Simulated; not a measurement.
This guess for OsCl₄ is about to be relaxed.

```yaml
crystal:
  lattice:
    - [-3.44279, 3.44279, 3.44279]
    - [3.44279, -3.44279, 3.44279]
    - [3.44279, 3.44279, -3.44279]
  atoms:
    - { symbol: Os, position: [0.00000, 0.00000, 0.00000] }
    - { symbol: Cl, position: [0.34960, 0.34960, 0.34960] }
    - { symbol: Cl, position: [0.65040, 0.00000, 0.00000] }
    - { symbol: Cl, position: [0.00000, 0.00000, 0.65040] }
    - { symbol: Cl, position: [0.00000, 0.65040, 0.00000] }
```

All numbers below come from DFT PBE, scalar-relativistic, plane waves, PAW. Cutoff 420 eV, Gaussian smearing, Γ-centred meshes. Cell and atoms relax first on a coarse mesh, the cell is then made exact in the group found at 0.06 to 0.08 Å, and last on a converged mesh; the steps can't lower the symmetry of their start. Collinear spin, starting moments Os 1.0 μB; the moments died out early, so the last step has no spin.

A guess keeps its type if space group and coordination stay and the shape of the cell changes little (axis ratios within about 15 %, angles within 6°); the volume may change.

Problem. Does this structure survive the relaxation?

Solution. It keeps its type. The symmetry stays I-43m (No. 217). The volume per atom grows by 47.5 %, from 32.6 to 48.2 Å³. The shortest distance goes from 2.08 Å (Os–Cl) to 2.20 Å (Os–Cl). Counting neighbours within 15 % of an atom's shortest distance, the start has Cl 1, Os 4 and the end Cl 1, Os 4.

Energies over the elements count from the elements' standard structures at the same level (Cl₂ as a molecule), with no fitted energy shifts.

Problem. At what energy does it end?

Solution. −0.201 eV/atom.

The last run used a 6×6×6 mesh for its 5-atom cell and Gaussian smearing of 0.02 eV. No dispersion correction is applied, so the spacing and binding between layers, chains or molecules are poorly described. These runs have no spin–orbit coupling, which can matter for Os. A structure relaxed within its symmetry needn't be a true minimum. Another cell of the same search, in Cmmm, lies 244 meV/atom lower, so this cell isn't the stable form at this level.

Timing: 4 of the runs behind this (PBE cell relaxation; inputs of 5 atoms) needed 18 s to 12 min of wall time each, on one thread of Arm Neoverse V2. Launch command: `dft run input.yaml --threads 1 --pin off --max-ram 2560MiB --backend cpu --events-out ev --progress --plain --runs-dir out`. The hosts were shared, so the times are rough. The program was a development build.
